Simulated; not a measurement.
The cell of LuIn2BrO2 is invented: species swapped into a database cell of CdIn2SnAu2 (R3m, No. 160), with Lu on the Cd sites, Br on the Sn sites and O on the Au sites. Its size is a rough estimate.

Space group R3m:H (No. 160). a = 4.563 Å, b = 4.563 Å, c = 22.057 Å, α = 90.00°, β = 90.00°, γ = 120.00°
```
atom  site  symmetry       x       y       z
  Lu    3a        3m  0.3333  0.6667  0.2919
  In    3a        3m  0.6667  0.3333  0.2099
  In    3a        3m  0.3333  0.6667  0.0390
  Br    3a        3m  0.0000  0.0000  0.1256
   O    3a        3m  0.0000  0.0000  0.0009
   O    3a        3m  0.3333  0.6667  0.1660
```

Method: DFT PBE, scalar-relativistic, plane waves, PAW. Cutoff 420 eV, Gaussian smearing, Γ-centred meshes. Cell and atoms relax first on a coarse mesh, the cell is then made exact in the group found at 0.06 to 0.08 Å, and last on a converged mesh; the steps can't lower the symmetry of their start. No spin polarisation.

A guess keeps its type if space group and coordination stay and the shape of the cell changes little (axis ratios within about 15 %, angles within 6°); the volume may change.

Problem. Will the relaxed cell still be of the starting type?

Solution. It doesn't keep its type. The symmetry stays R3m (No. 160). The volume per atom grows by 12.7 %, from 22.1 to 24.9 Å³. The shortest distance goes from 2.74 Å (In–O) to 2.01 Å (Lu–O). The ratio c/a of the conventional cell changes by a factor of 2.14. Counting neighbours within 15 % of an atom's shortest distance, the start has Br 4, In 4/7, Lu 7, O 8 and the end Br 3, In 3, Lu 4, O 1/3. In detail, at the end Lu is surrounded by 1 O at 2.01 Å and 3 O at 2.17 Å; In on its first site has 3 O at 2.49 Å; Br is surrounded by 3 In at 2.89 Å; O on its first site has 3 Lu at 2.17 Å; 2 more sites not described.

```cif
data_structure
_symmetry_space_group_name_H-M 'R3m:H'
_symmetry_Int_Tables_number 160
_cell_length_a 3.6858
_cell_length_b 3.6858
_cell_length_c 38.0848
_cell_angle_alpha 90.000
_cell_angle_beta 90.000
_cell_angle_gamma 120.000
_cell_volume 448.08
loop_
_atom_site_label
_atom_site_type_symbol
_atom_site_symmetry_multiplicity
_atom_site_Wyckoff_symbol
_atom_site_fract_x
_atom_site_fract_y
_atom_site_fract_z
_atom_site_occupancy
Lu1 Lu 3 a 0.33333 0.66667 0.28533 1
In1 In 3 a 0.66667 0.33333 0.19838 1
In2 In 3 a 0.33333 0.66667 0.05154 1
Br1 Br 3 a 0.00000 0.00000 0.10272 1
O1 O 3 a 0.66667 0.33333 0.29624 1
O2 O 3 a 0.33333 0.66667 0.23245 1
```

Energies over the elements count from the elements' standard structures at the same level (O₂ as a molecule), with no fitted energy shifts. The references include crystalline Br.

Problem. At what energy does it end?

Solution. −1.60 eV/atom.

The last run used a 12×12×12 mesh for its 6-atom cell and Gaussian smearing of 0.01 eV. No dispersion correction is applied, so the spacing and binding between layers, chains or molecules are poorly described. The reference form of Br is held partly by dispersion forces, which this level lacks. Symmetry constrained the relaxation, so the result can be a saddle point. Another cell of the same search, in P4mm, lies 98 meV/atom lower, so this cell isn't the stable form at this level.

In counts of neighbours, a slash parts the counts of unlike sites.

Time and hardware: 4 of the runs behind this (inputs of 6 atoms; 1 unconverged or failed) lasted 2.2 to 27 min of wall time each, on one thread of Intel Xeon at 2.7 GHz. Launch command: `dft run input.yaml --threads 1 --pin off --max-ram 2560MiB --backend cpu --events-out ev --progress --plain --runs-dir out`. The hosts were shared with other jobs. The program was a development build.
